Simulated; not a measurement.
Which of these structures of PbI2 lies lowest?

Theory: DFT, PBE, all-electron LAPW, scalar-relativistic.

Each cell is taken as listed (from a database or a relaxation; residual pressures are under 0.6 GPa and forces under 0.08 eV/Å), on meshes of about 0.2 Å⁻¹ spacing; energies are extrapolated to zero smearing, with no zero-point or thermal terms. Other structures, the observed one among them, may be missing from this set and lie lower. No run is spin-polarised.

No spin–orbit coupling, which matters for the heavy atoms here.

Problem. Order the structures by energy per atom, lowest first, and give the differences.
A.
```
Pb I
1.0
     0.00000    3.98255    3.98255
     3.98255    0.00000    3.98255
     3.98255    3.98255    0.00000
Pb I
1 2
Direct
  0.00000 0.00000 0.00000
  0.25000 0.25000 0.25000
  0.75000 0.75000 0.75000
```
(fluorite type, relaxed by us; 10×10×10 mesh on the primitive cell, smearing 0.05 eV, P = 0.0 GPa)
B.
Space group P-3m1 (No. 164). a = 4.677 Å, b = 4.677 Å, c = 7.850 Å, α = 90.00°, β = 90.00°, γ = 120.00°
| atom | site | symmetry | x | y | z |
| --- | --- | --- | --- | --- | --- |
| Pb | 1a | -3m. | 0.0000 | 0.0000 | 0.0000 |
| I | 2d | 3m. | 0.3333 | 0.6667 | 0.2366 |
(CdI2 type, relaxed by us; 11×11×6 mesh on the primitive cell, smearing 0.03 eV, P = 0.0 GPa)

Solution. B (0 meV/atom), A (121 meV/atom).

Cost: of two timed runs behind this (inputs of 3 atoms), the shorter needed 47 s of wall time and the longer 2.1 min, on one thread of Arm Neoverse V2 (where recorded). Launch command: `dft run input.yaml --threads 1 --pin off --max-ram 3072MiB --backend cpu --events-out ev --progress --plain --runs-dir out`. Some hosts were shared with other jobs. The program was a development build.
